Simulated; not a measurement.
## Formation energy of PtSb (zincblende structure)

Level of theory: DFT, r²SCAN, scalar-relativistic, no spin polarisation; plane waves to 500 eV with PAW datasets, 10×10×10 k-mesh, Gaussian smearing of 0.05 eV. The datasets are the program's generated set soft_2.

This is a trial structure; measured cells of the compound in the Crystallography Open Database are in space group P63/mmc.

The structure is cubic, space group F-43m (No. 216). The conventional cell has a = 5.949 Å, b = 5.949 Å, c = 5.949 Å, α = 90.00°, β = 90.00°, γ = 90.00°. Pt (site symmetry -43m) has 4 Sb at 2.58 Å as nearest neighbours. Around Sb (site symmetry -43m) lie 4 Pt at 2.58 Å. (Neighbours are counted to 15 % beyond the shortest distance.)

The elements were computed in their standard states with the same datasets, cutoff and functional. Total energies depend on the potentials used, so only differences within one code and one set of settings carry meaning.

Energy of the relaxed cell (2 atoms, smearing extrapolated to zero): -19036.243 eV. Elements, in eV/atom: Pt -12536.783, Sb -6499.126.

Question: What is the formation energy?

Answer: [-19036.243 − (1 × -12536.783 + 1 × -6499.126)] / 2 = -0.17 eV/atom, or -16 kJ per mole of atoms.

The value is for 0 K, without zero-point energy. A negative value shows stability against the elements alone, not against other compounds or structures.

The calculation's cell holds 33 valence electrons, an odd number. Without magnetic order each band takes two, so one stays part-filled and the crystal must be a metal. (Only strong correlation, outside this picture, could make a Mott insulator of it.)

These numbers lack spin–orbit coupling. Spin polarisation wasn't tried.

The r2SCAN single point behind this (2 atoms in its input) took 31 s of wall time on 2 threads of Arm Neoverse V2, with a peak memory of 0.51 GiB. Command: `dft run input.yaml --threads 2 --pin off --max-ram 2662MiB --backend cpu --events-out ev --progress --plain --runs-dir out`. The host was shared, and the program was a development build.
